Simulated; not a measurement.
An input:

```yaml
crystal:
  lattice:
    - [0.0, 2.8859759802, 2.8859759802]
    - [2.8859759802, 0.0, 2.8859759802]
    - [2.8859759802, 2.8859759802, 0.0]
  atoms:
    - { symbol: Ge, position: [0.5, 0.5, 0.5] }
    - { symbol: Ge, position: [0.75, 0.75, 0.75] }
hamiltonian:
  xc: pbe
  pseudopotentials:
    kind: paw
    paw:
      Ge: "pseudopotentials/Ge.paw"
basis:
  ecutwfc: 420
  fft_grid_basis: typed
kpoints:
  mp_grid: { grid: [10, 10, 10], shift: [0, 0, 0] }
magnetization:
  spin_polarized: false
scf:
  occupations: { method: cold, width: 0.03 }
  lower_state_search: "off"
output:
  stress: true
```

Output

```
Engine: dft, x86_64-unknown-linux-gnu
Pseudopotentials: kind: paw
Pseudopotential: Ge, paw, valence charge 14, recommended cutoff 420 eV (normal) 
Functional definition: PBE
  parameter kappa = 0.804
  parameter beta = 0.06672455060314922
  exchange = pbe_x(kappa = kappa, mu = beta*pi^2/3)
  correlation = pbe_c(beta = beta)
Crystal: 2 atoms, lattice volume = 48.074 Å³
Basis set: ecut = 420 eV, 941 PW (Γ)
Bands: 18, of which v1, the nominal top of the filled ones, is band 14 counted from 1 (13 counted from 0)
Symmetry: 48 space group operations
Space group: Fd-3m (ITA 227), of the structure as read, at distance tolerance 3.6e-5 Å
k-points: 47 of 1000
Non-local potential: Ge, projectors of the file, l = 0: 2, l = 1: 2, l = 2: 3, l = 3: 1
PAW form: soft (Blöchl's): semilocal exchange-correlation on the pseudo side does not see the compensation charge
PAW one-centre angular grid: Ge, 590 points (default); XC on 64 Gauss nodes
Initial density: superposition of atomic densities (neutral atoms: chi_scale 0, normalization atom), corrected by the library's trained network
Initial wavefunctions: pseudopotential atomic-orbital guess
Functional: x = pbe(κ = 0.804, μ = 0.2195149727645171), c = pbe(β = 0.06672455060314922)
SCF iter   1: F=—  HF=-8589.964631 eV  |F-HF|=—  |Δ(HF+E_count)|=         —  Δρ=1.60e-3  dr2=1.57e-3  ethr=1.77e-3  ⟨swp⟩=6.0  Hψ=3960  notcnv=0
SCF iter   2: F=—  HF=-8589.964344 eV  |F-HF|=—  |Δ(HF+E_count)|=   2.87e-4  S|Δr|=    0.00e0  Δρ=8.93e-4  dr2=3.20e-4  ethr=5.61e-6  ⟨swp⟩=2.0  Hψ=1844  notcnv=0
SCF iter   3: F=—  HF=-8589.964402 eV  |F-HF|=—  |Δ(HF+E_count)|=   5.80e-5  S|Δr|=    0.00e0  Δρ=2.74e-4  dr2=3.17e-5  ethr=1.14e-6  ⟨swp⟩=2.0  Hψ=1506  notcnv=0
SCF iter   4: F=—  HF=-8589.964424 eV  |F-HF|=—  |Δ(HF+E_count)|=   2.26e-5  S|Δr|=    0.00e0  Δρ=8.50e-5  dr2=2.97e-6  ethr=1.13e-7  ⟨swp⟩=2.0  Hψ=1501  notcnv=0
SCF iter   5: F=-8589.964427 eV  HF=-8589.964427 eV  |F-HF|=7.99e-8  |Δ(HF+E_count)|=   3.11e-6  S|Δr|=    0.00e0  Δρ=1.45e-5  dr2=5.01e-8  ethr=3.57e-10  ⟨swp⟩=3.0  Hψ=3819  notcnv=0
SCF 1 converged in 5 iterations: F = -8589.964427 eV  dr2 = 5.01e-8
SCF converged after 5 iterations
Stability not checked: this state was not tested for a lower state beside it, because cold or Methfessel-Paxton smearing, or corrected tetrahedra, fill the levels in a way that the test cannot read (fill_not_monotonic; see scf.lower_state_search)
Free energy (F): -8589.964427 eV
Harris-Foulkes:  -8589.964427 eV  (|F-HF|=7.99e-8)
Internal energy: -8589.964361 eV  (E = F + TS)
E sigma→0 (E₀):  -8589.964405 eV
Entropy (-TS):   -0.000066 eV (-0.033 meV/atom)
Fermi energy:    7.802906 eV
Step filling:    the computed levels leave a gap of 0.0000 eV = 0.0 smearing widths at the electron count; against every level under it full and every level over it empty, smearing changes F+E_penalty+E_count by -0.055 meV and its σ→0 estimate by -0.033 meV
--- Per-component energies (eV) ---
  E_band       = -317.223904
  E_kinetic    = 221.583486
  E_local      = -5026.371654  (includes V_loc(G=0)·N_el)
  E_nonlocal   = 836.305036
  E_hartree    = 2202.264864
  E_xc         = -150.515249
  E_vxc        = -128.360957  (∫ρ·V_xc dr)
  E_paw        = -4039.230889  (= ΣΔE_a)
  E_vpaw       = -624.925702  (= ΣTr[D̂ρ^β])
  E_aug_tail   = 0.000570  (compensation charges beyond the density's cutoff)
  E_ewald      = -2634.000525
  E_smearing   = -0.000066  (= −TS)
  E_closure    = -0.000000  (closes the sum)
  Σ components = -8589.964427   (vs F -8589.964427, Δ=0.00e0)
--- Stress (GPa, compression-positive) ---
       -0.333891       0.000000       0.000000
       -0.000000      -0.333891       0.000000
       -0.000000       0.000000      -0.333891
  P = ⅓ Tr σ = -0.3339 GPa (-3.339 kbar)
```

Launched by

```sh
dft run input.yaml --threads 1 --pin off --max-ram 3584MiB --backend cpu --events-out ev --progress --plain --runs-dir out
```

On 1 thread of Intel(R) Xeon(R) Platinum 8259CL CPU @ 2.50GHz (Skylake/Cascade Lake) (shared host) this took about 3.2 s of wall time and 3.2 s of CPU time.
